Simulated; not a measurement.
The calculation used DFT PBE, scalar-relativistic, plane waves, PAW. All cells share a 420 eV cutoff and Γ-centred k meshes spaced about 0.3 Å⁻¹ or finer (0.25 for metals, 2π included). No spin polarisation.

Relaxed structures of CdTe6, with energies over the first row. Coordination counts Te atoms around Cd (those within 1.25 times the shortest such distance or 1.15 times the sum of covalent radii; the shortest distance is added where it is long for a bond).

```tsv
#	form	sites	V (Å³/atom)	coordination	ΔE (meV/atom)
1	P3m1	Cd 1a; Te 1b, 1a, 1c, 1c, 1a, 1b	34.6	Cd 4	0
2	P6/mmm	Cd 1b; Te 6j	37.7	Cd 12 from 3.9 Å	171
```

A further structure, relaxed alike:

Space group R-3m:H (No. 166). a = 4.500 Å, b = 4.500 Å, c = 37.864 Å, α = 90.00°, β = 90.00°, γ = 120.00°
| atom | site | symmetry | x | y | z |
| --- | --- | --- | --- | --- | --- |
| Cd | 3a | -3m | 0.0000 | 0.0000 | 0.0000 |
| Te | 6c | 3m | 0.3333 | 0.6667 | 0.9568 |
| Te | 6c | 3m | 0.6667 | 0.3333 | 0.9055 |
| Te | 6c | 3m | 0.3333 | 0.6667 | 0.8076 |

Q: Where does it fall in the ranking, and at what energy?

A: It is the lowest, 20 meV/atom below row 1, with space group R-3m (No. 166) and 31.6 Å³/atom. Counting Te atoms around Cd, this cell has Cd 6 and row 1 has Cd 4. Cd is surrounded by 6 Te at 3.07 Å; Te on its first site has 3 Cd at 3.07 Å and 3 Te at 3.24 Å; around Te on its second site lie 6 Te at 3.14–3.24 Å; Te on its third site is surrounded by 6 Te at 3.14–3.25 Å.

For metals, differences of a few meV/atom aren't resolved. Weakly bound directions are ill-defined at this level, which has no dispersion term (P3m1), and this can change margins and order among such cells. Spin–orbit coupling, which can matter for Te, is left out. Cells relaxed within their symmetry can be saddle points. Some candidate types were left out of the draw beforehand, so a known form may be missing.

Time and hardware: 3 of the runs behind this (PBE cell relaxation; inputs of 7 atoms) took 6.2 to 16 min of wall time each, on one thread of Intel Xeon Platinum 8375C (Ice Lake). Launch command: `dft run input.yaml --threads 1 --pin off --max-ram 2560MiB --backend cpu --events-out ev --progress --plain --runs-dir out`. The hosts were shared, so the times are rough. The program was a development build.
